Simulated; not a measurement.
## Two states of NaYbS$_{2}$

```
CELL_PARAMETERS angstrom
3.91377 -0.01059 -0.01419
-1.96605 3.41544 0.05266
-1.98414 1.23171 6.78853
ATOMIC_POSITIONS crystal
S 0.25723 0.74144 0.77844
S 0.70142 0.26468 0.19148
Yb 0.06652 0.00285 0.02036
Na 0.50330 0.51293 0.47971
```

The numbers come from plane-wave PAW DFT: PBEsol, with U_eff = 4.71 eV on Yb f (all-electron-ortho-atomic projectors), 420 eV, 5×5×3 (shifted by 0.5, 0, 0 steps) k points, fermi-dirac occupations (width 0.1 eV). Nothing was relaxed.

State A: no moments (no spin polarisation). State B: Yb3 down (collinear spin).

Q: Which state is lower, and how do they differ?

A: State B is lower by 73.1 meV an atom at zero smearing; in free energy at this smearing B lies -66.0 meV an atom from A.

```json
{"state": "A", "free energy (meV/atom)": "66.0", "largest moment in a small sphere (μB)": "0.00", "net moment (μB/cell)": "0.00", "gap on mesh (eV)": "metal", "pressure (GPa)": "3.8", "largest force (eV/Å)": "4.37"}
{"state": "B", "free energy (meV/atom)": "0.0", "largest moment in a small sphere (μB)": "0.72", "net moment (μB/cell)": "0.87", "gap on mesh (eV)": "0.11", "pressure (GPa)": "3.3", "largest force (eV/Å)": "4.48"}
```

Origin: a strained cell with displaced atoms, so it need not be a known compound. Caveats: another magnetic order, which this cell may not hold, can open a gap; the k mesh is coarse if the cell is a metal; atoms or cell far from equilibrium; the gap is not wide against the smearing; odd electron count without spin polarisation, so a magnetic state may lie lower.

Run times: of two timed runs behind this (inputs of 4 atoms), the shorter needed 48 s of wall time and the longer 2.1 min, on one thread of Arm Neoverse V2. Launch command: `dft run input.yaml --threads 1 --pin off --max-ram 2560MiB --backend cpu --events-out ev --progress --plain --runs-dir out`. The hosts were shared, and the program was a development build.
